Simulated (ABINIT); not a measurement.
A calculation with ABINIT 10.8.3 (patched build) of AgAu (native input, structure typed inline):

The input run.abi:

```
pp_dirpath "./"
pseudos "Ag.GGA_PBE-JTH.xml, Au.GGA_PBE-JTH.xml"

acell 3*1.0
rprim
     5.7776114636     0.0000000000     0.0000000000
     0.0000000000     5.7776114636     0.0000000000
     0.0000000000     0.0000000000     8.1169273572
ntypat 2
znucl 47 79
natom 2
typat 1 2
xred
     0.0000000000     0.0000000000     0.0000000000
     0.5000000000     0.5000000000     0.5000000000

ecut 20.0
pawecutdg 40.0
pawxcdev 0

kptopt 1
ngkpt 9 9 6
nshiftk 1
shiftk 0.0 0.0 0.0

ixc 11

nband 15
occopt 3
tsmear 0.05 eV

nstep 100
tolvrs 1.0e-9

iomode 3
prtwf 0
prtden 0
prteig 0
prtebands 0
enunit 1
```

Potentials or basis: JTH PAW PBE v2.0.

Launch:

```console
$ abinit run.abi > log 2>&1
```

The cell was built by a generator and needn't be a form met in nature.

Q: Write the same calculation in another form: ASE script, structure typed inline.

A: As run:

Contents of run.py:

```python
import json, os
import numpy as np
from ase.units import GPa
from ase.calculators.abinit import Abinit, AbinitProfile
from ase import Atoms

atoms = Atoms(['Ag', 'Au'],
              cell=[[3.05738032, 0.0, 0.0], [0.0, 3.05738032, 0.0], [0.0, 0.0, 4.29529298]],
              scaled_positions=[[0.0, 0.0, 0.0], [0.5, 0.5, 0.5]],
              pbc=True)

profile = AbinitProfile(command='abinit', pp_paths=[os.path.abspath('pseudos')])
params = dict(
    pps='pawxml', xc='PBE',
    ecut=544.2277,
    pawecutdg=1088.4554,
    pawxcdev=0,
    kptopt=1,
    ngkpt=[9, 9, 6],
    nshiftk=1,
    shiftk=[0.0, 0.0, 0.0],
    ixc=11,
    nband=15,
    occopt=3,
    tsmear=0.05,
    nstep=100,
    tolvrs=1e-09,
    prtwf=0,
    prtden=0,
)

atoms.calc = Abinit(profile=profile, directory='run', **params)
energy = atoms.get_potential_energy()
forces = atoms.get_forces()
stress = atoms.get_stress()
print(f'energy {energy:.6f} eV')
print('forces (eV/A)')
print(np.round(forces, 5))
print('stress (GPa, Voigt, tension positive)', np.round(stress / GPa, 4))
json.dump(dict(energy=energy, forces=forces.tolist(), stress=stress.tolist(), cell=atoms.cell.tolist(), frac=atoms.get_scaled_positions(wrap=False).tolist()), open('results.json', 'w'))
```

Potentials or basis: JTH PAW PBE v2.0.

The run is started by

```bash
$ python run.py
```

Both were run:

|  | native input, structure typed inline | ASE script, structure typed inline |
| --- | --- | --- |
| Pressure | -9.5 GPa | -9.5 GPa |
| Band gap on the k mesh | none (metal or under the smearing width) | none (metal or under the smearing width) |
| Valence electrons inside the program's atomic spheres | Ag 9.67; Au 9.36 | Ag 9.67; Au 9.36 |

Keys that steer only the numerical path or the files written may differ.

Of two timed runs behind this (PBE single point; inputs of 2 atoms), the shorter needed 60 s of wall time and the longer 61 s, on one thread of Arm Neoverse V1. The hosts were shared, so the times are rough.
